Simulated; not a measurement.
An input:

```yaml
crystal:
  lattice:
    - [0.0, 2.3210447907, 2.3210447907]
    - [2.3210447907, 0.0, 2.3210447907]
    - [2.3210447907, 2.3210447907, 0.0]
  atoms:
    - { symbol: Sb, position: [0.0, 0.0, 0.0] }
hamiltonian:
  xc: r2scan
  pseudopotentials:
    kind: paw
    paw:
      Sb: "pseudopotentials/Sb.paw"
basis:
  ecutwfc: 500
  fft_grid_basis: typed
kpoints:
  mp_grid: { grid: [13, 13, 13], shift: [0, 0, 0] }
magnetization:
  spin_polarized: false
scf:
  occupations: { method: fermi_dirac, width: 0.1 }
  lower_state_search: "off"
output:
  stress: true
```

Terminal output

```
Engine: dft, x86_64-unknown-linux-gnu
Pseudopotentials: kind: paw
Pseudopotential: Sb, paw, valence charge 15, recommended cutoff 500 eV (meta_gga) 
Functional definition: r2SCAN
  parameter k0 = 0.174
  parameter k1 = 0.065
  parameter a1 = 4.9479
  exchange = r2scan_x(k0 = k0, k1 = k1, a1 = a1)
  correlation = r2scan_c
Crystal: 1 atoms, lattice volume = 25.008 Å³
Basis set: ecut = 500 eV, 609 PW (Γ), exchange–correlation on 96×96×96 points (64 copies of the dense FFT grid, shifted against one another)
Bands: 12, of which v1, the nominal top of the filled ones, is band 8 counted from 1 (7 counted from 0)
Symmetry: 48 space group operations
Space group: Fm-3m (ITA 225), of the structure as read, at distance tolerance 2.9e-5 Å
k-points: 84 of 2197
Non-local potential: Sb, projectors of the file, l = 0: 2, l = 1: 2, l = 2: 2, l = 3: 2
PAW form: soft (Blöchl's): semilocal exchange-correlation on the pseudo side does not see the compensation charge
PAW frozen core: Sb, regenerated for the run's functional (the file was generated under x = pbe(κ = 0.804, μ = 0.2195149727645171), c = pbe(β = 0.06672455060314922))
PAW one-centre angular grid: Sb, 590 points (default); XC on 160 Gauss nodes
Initial density: superposition of atomic densities (neutral atoms: chi_scale 0, normalization atom), corrected by the library's trained network
Initial wavefunctions: pseudopotential atomic-orbital guess
Functional: x = r2scan, c = r2scan; τ floored in thin density (d = 2e-4 eV/Å³)
SCF iter   1: F=-6498.618779 eV  HF=-6498.609960 eV  |F-HF|=8.82e-3  |Δ(HF+E_count)|=         —  Δρ=4.59e-3  dr2=1.77e-3  dr2_τ=3.04e-4  ethr=1.77e-3  ⟨swp⟩=5.1  Hψ=6357  notcnv=0
SCF iter   2: F=-6498.619148 eV  HF=-6498.618854 eV  |F-HF|=2.94e-4  |Δ(HF+E_count)|=   8.89e-3  Δρ=2.46e-3  dr2=5.54e-4  dr2_τ=1.05e-5  ethr=1.18e-5  ⟨swp⟩=2.1  Hψ=2973  notcnv=0  defer=28
SCF iter   3: F=-6498.619185 eV  HF=-6498.619188 eV  |F-HF|=2.81e-6  |Δ(HF+E_count)|=   3.33e-4  Δρ=5.55e-4  dr2=2.93e-5  dr2_τ=3.02e-6  ethr=3.69e-6  ⟨swp⟩=2.0  Hψ=1508  notcnv=0  defer=28
SCF iter   4: F=-6498.619194 eV  HF=-6498.619191 eV  |F-HF|=3.37e-6  |Δ(HF+E_count)|=   2.98e-6  Δρ=6.74e-5  dr2=8.08e-7  dr2_τ=2.23e-8  ethr=1.95e-7  ⟨swp⟩=2.0  Hψ=1554  notcnv=0  defer=28
SCF iter   5: F=-6498.619195 eV  HF=-6498.619194 eV  |F-HF|=4.97e-7  |Δ(HF+E_count)|=   3.48e-6  Δρ=2.73e-5  dr2=1.26e-7  dr2_τ=1.60e-9  ethr=5.39e-9  ⟨swp⟩=2.0  Hψ=1188  notcnv=0  defer=28
SCF iter   6: F=-6498.619195 eV  HF=-6498.619195 eV  |F-HF|=1.83e-9  |Δ(HF+E_count)|=   6.17e-7  Δρ=1.84e-6  dr2=6.89e-10  dr2_τ=4.61e-11  ethr=6.67e-10  ⟨swp⟩=5.0  Hψ=2992  notcnv=0
SCF 1 converged in 6 iterations: F = -6498.619195 eV  dr2 = 6.89e-10
SCF converged after 6 iterations
Free energy (F): -6498.619195 eV
Harris-Foulkes:  -6498.619195 eV  (|F-HF|=1.83e-9)
Internal energy: -6498.597237 eV  (E = F + TS)
E sigma→0 (E₀):  -6498.608216 eV
Entropy (-TS):   -0.021958 eV (-21.958 meV/atom)
Fermi energy:    12.868997 eV
--- Per-component energies (eV) ---
  E_band       = -137.827125
  E_kinetic    = 206.992810
  E_local      = -1373.875299  (includes V_loc(G=0)·N_el)
  E_nonlocal   = 362.472096
  E_hartree    = 634.127152
  E_xc         = -127.761824
  E_vxc        = -103.658258  (∫ρ·V_xc dr)
  E_paw        = -4601.068900  (= ΣΔE_a)
  E_vpaw       = -505.117161  (= ΣTr[D̂ρ^β])
  E_aug_tail   = -0.000001  (compensation charges beyond the density's cutoff)
  E_vtau       = 7.104603  (kinetic-family band-sum trace: ∫τ·v_τ [+ j·A + Jᵃ·Aᵃ] dr)
  E_ewald      = -1599.989308
  E_core_change = 0.506037  (= ΣΔE_core)
  E_smearing   = -0.021958  (= −TS)
  E_closure    = 0.000000  (closes the sum)
  Σ components = -6498.619195   (vs F -6498.619195, Δ=0.00e0)
--- Stress (GPa, compression-positive) ---
        6.044820       0.000000       0.000000
       -0.000000       6.044820       0.000000
       -0.000000       0.000000       6.044820
  P = ⅓ Tr σ = 6.0448 GPa (60.448 kbar)
```

Launched by

```sh
dft run input.yaml --threads 1 --pin off --max-ram 3584MiB --backend cpu --events-out ev --progress --plain --runs-dir out
```

On 1 thread of Intel(R) Xeon(R) Platinum 8259CL CPU @ 2.50GHz (Skylake/Cascade Lake) (shared host) this took about 5.8 s of wall time and 5.7 s of CPU time.
